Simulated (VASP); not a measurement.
# C: band gap with a hybrid functional, by functional

C, Fd-3m (no. 227), 2 atoms in the cell.

| Functional | Gap, path and mesh (eV) | Direct gap, path and mesh (eV) | Gap on the mesh (eV) | Direct gap at Γ (eV) | Time (s) |
|---|---|---|---|---|---|
| PBE-EpsX | 5.43 | 7.03 | 5.43 | 7.03 | 216 |
| B3LYP (VWN5) | 5.99 | 7.44 | 5.99 | 7.44 | 201 |
| PBE0-1/3 | 6.68 | 8.42 | 6.68 | 8.42 | 202 |
| HF with PBE correlation | 12.04 | 14.45 | 12.04 | 14.45 | 232 |

## Input of the first row

INCAR.step1:
```
SYSTEM = C
ALGO = Normal
EDIFF = 1E-8
ENCUT = 450
GGA = PE
GGA_COMPAT = .FALSE.
ISIF = 2
ISMEAR = 0
KPAR = 4
LASPH = .TRUE.
LCHARG = .FALSE.
LEPSILON = .TRUE.
LREAL = .FALSE.
LWAVE = .FALSE.
NELM = 150
PREC = Accurate
SIGMA = 0.02
```

INCAR.step2, as INCAR.step1 but for:
```
- EDIFF = 1E-8
- LEPSILON = .TRUE.
- LWAVE = .FALSE.
+ EDIFF = 1E-5
+ LWAVE = .TRUE.
+ NBANDS = 11
```

INCAR.step3, as INCAR.step2 but for:
```
- EDIFF = 1E-5
- LWAVE = .TRUE.
+ AEXX = 0.1711
+ EDIFF = 1E-6
+ HFRCUT = -1
+ ISTART = 1
+ LHFCALC = .TRUE.
+ LWAVE = .FALSE.
+ PRECFOCK = Fast
```

KPOINTS.step1:
```
k-points
0
Gamma
  14 14 14
```

KPOINTS.step2:
```
k-points
0
Gamma
  8 8 8
```

KPOINTS_OPT:
```
path GXWKGLUWLK,UX
6
line-mode
reciprocal
 0.0000000000  0.0000000000  0.0000000000  G
 0.5000000000  0.0000000000  0.5000000000  X

 0.5000000000  0.0000000000  0.5000000000  X
 0.5000000000  0.2500000000  0.7500000000  W

 0.5000000000  0.2500000000  0.7500000000  W
 0.3750000000  0.3750000000  0.7500000000  K

 0.3750000000  0.3750000000  0.7500000000  K
 0.0000000000  0.0000000000  0.0000000000  G

 0.0000000000  0.0000000000  0.0000000000  G
 0.5000000000  0.5000000000  0.5000000000  L

 0.5000000000  0.5000000000  0.5000000000  L
 0.6250000000  0.2500000000  0.6250000000  U

 0.6250000000  0.2500000000  0.6250000000  U
 0.5000000000  0.2500000000  0.7500000000  W

 0.5000000000  0.2500000000  0.7500000000  W
 0.5000000000  0.5000000000  0.5000000000  L

 0.5000000000  0.5000000000  0.5000000000  L
 0.3750000000  0.3750000000  0.7500000000  K

 0.6250000000  0.2500000000  0.6250000000  U
 0.5000000000  0.0000000000  0.5000000000  X
```

POSCAR:
```
C
1.0
    0.0000000000      1.7833700000      1.7833700000
    1.7833700000      0.0000000000      1.7833700000
    1.7833700000      1.7833700000      0.0000000000
C
2
Direct
    0.7500000000      0.7500000000      0.7500000000
    0.5000000000      0.5000000000      0.5000000000
```

Commands (each step's output is kept before the next begins):
```
cat potpaw_PBE.64/C/POTCAR > POTCAR
cp INCAR.step1 INCAR
cp KPOINTS.step1 KPOINTS
mpirun -np 4 vasp_std > vasp.out
rm WAVECAR CHG
cp INCAR.step2 INCAR
cp KPOINTS.step2 KPOINTS
mpirun -np 4 vasp_std > vasp.out
cp INCAR.step3 INCAR
mpirun -np 4 vasp_std > vasp.out
```

VASP 6.6.1 took 216 s on 4 cores (AMD EPYC 9R45 (Zen 5)), a shared host.
